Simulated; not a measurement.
## What strain does to MgSe (rocksalt)

MgSe in the rocksalt structure, relaxed with r2SCAN in a PAW code. It is cubic, Fm-3m (No. 225); conventional cell a = 5.473 Å, 20.49 Å³ an atom. Around Mg lie 6 Se at 2.74 Å; around Se lie 6 Mg at 2.74 Å.

The axes x, y and z are those of this cell:
```
CELL_PARAMETERS angstrom
0.00000 2.73627 2.73627
2.73627 0.00000 2.73627
2.73627 2.73627 0.00000
ATOMIC_POSITIONS crystal
Mg 0.00000 0.00000 0.00000
Se 0.50000 0.50000 0.50000
```

Unstrained: PBE gives an indirect gap of 1.805 eV, from Γ to X; the least direct gap is 2.529 eV at Γ. The r2SCAN gap is indirect, 2.477 eV (Γ to X), below the direct gap of 3.438 eV at Γ. The HSE06 gap is indirect, 2.656 eV (Γ to X), below the direct gap of 3.525 eV at Γ. Meshes: PBE 8×8×8, r2SCAN 8×8×8, HSE06 6×6×6. Strains are changes of length per length. After each strain the atoms were relaxed again with r2SCAN within the symmetry that the strain leaves, so tilts or polar shifts that break it weren't tested; points keep the names that they have in the unstrained zone. The values are computed, spin-unpolarised, and not measurements.

Changes of the least gap in eV (an overlap counts as a negative gap):
```
                                                      strain  volume change (%)  space group     PBE  r2SCAN   HSE06  G0W0@PBE (mesh)  energy rise, r2SCAN (meV/atom)
epitaxial -1.0 % in the xy plane, free normal strain +0.56 %               -1.4       I4/mmm  -0.048  -0.048  -0.052            -0.04                             1.8
                                     uniaxial +4.0 % along x               +4.0       I4/mmm  -0.226  -0.233  -0.253            -0.27                            11.0
                                     uniaxial -1.0 % along z               -1.0       I4/mmm  -0.030  -0.031  -0.032            -0.03                             0.8
epitaxial +0.5 % in the xy plane, free normal strain -0.28 %               +0.7       I4/mmm  -0.048  -0.050  -0.054            -0.06                             0.5
                            isotropic +5.0 % on every length              +15.8        Fm-3m  -0.253  -0.266  -0.294            -0.39                            82.2
```
Unstrained, G0W0@PBE with 170 empty bands, a screening cutoff of 150 eV and a 4×4×4 mesh gives 2.92 eV on its mesh; the band count follows the volume. The G0W0 figures hold for the stated bands, cutoff and mesh and aren't extrapolated.

Epitaxial -1.0 % in the xy plane, free normal strain +0.56 %. HSE06: the gap goes from 2.656 to 2.604 eV (-0.052 eV); with r2SCAN the top three valence levels at Γ, degenerate before, become 1+2 from the top over 75 meV. Stress change with r2SCAN, compression positive: xx +1.51, yy +1.51, zz +0.06 GPa.

Uniaxial +4.0 % along x, other directions held. HSE06: the gap goes from 2.656 to 2.403 eV (-0.253 eV); with r2SCAN the top three valence levels at Γ, degenerate before, become 1+2 from the top over 179 meV. Stress change with r2SCAN, compression positive: xx -3.93, yy -1.36, zz -1.36 GPa.

Uniaxial -1.0 % along z, other directions held. HSE06: the gap goes from 2.656 to 2.624 eV (-0.032 eV); the X points, equivalent before, split by 50 meV, and the conduction bottom lies at those like (1/2, 1/2, 0); with r2SCAN the top three valence levels at Γ, degenerate before, become 2+1 from the top over 51 meV. Stress change with r2SCAN, compression positive: xx +0.38, yy +0.38, zz +1.32 GPa.

Epitaxial +0.5 % in the xy plane, free normal strain -0.28 %. HSE06: the gap goes from 2.656 to 2.602 eV (-0.054 eV); the X points, equivalent before, split by 38 meV, and the conduction bottom lies at those like (1/2, 1/2, 0); with r2SCAN the top three valence levels at Γ, degenerate before, become 2+1 from the top over 40 meV. Stress change with r2SCAN, compression positive: xx -0.68, yy -0.68, zz -0.01 GPa.

Isotropic +5.0 % on every length. HSE06: the gap goes from 2.656 to 2.362 eV (-0.294 eV). Stress change with r2SCAN, compression positive: xx -7.18, yy -7.18, zz -7.18 GPa. For HSE06, dE_g/d ln V = -2.0 eV over this step.

The runs are scalar-relativistic, without spin-orbit coupling.

The meshes of the hybrids are coarse, so their gaps aren't converged to the digits shown.

The splittings at Γ are without spin-orbit coupling, which regroups them where it is of like size or larger.

Cost: 24 timed runs behind this (inputs of 2 atoms) took 1.9 s to 1.8 min of wall time each (median 17 s), on 2 threads of Arm Neoverse N1. For example: PBE single point (6 runs), 1.9 to 3.2 s each; r2SCAN single point (6 runs), 3.8 to 6.5 s each; HSE06 single point (6 runs), 80 s to 1.8 min each. Launch command: `dft run input.yaml --threads 2 --pin off --max-ram 2211MiB --backend cpu --events-out ev --progress --plain --runs-dir out`. Each time covers all that its run computed. The hosts were shared, and the program was a development build.
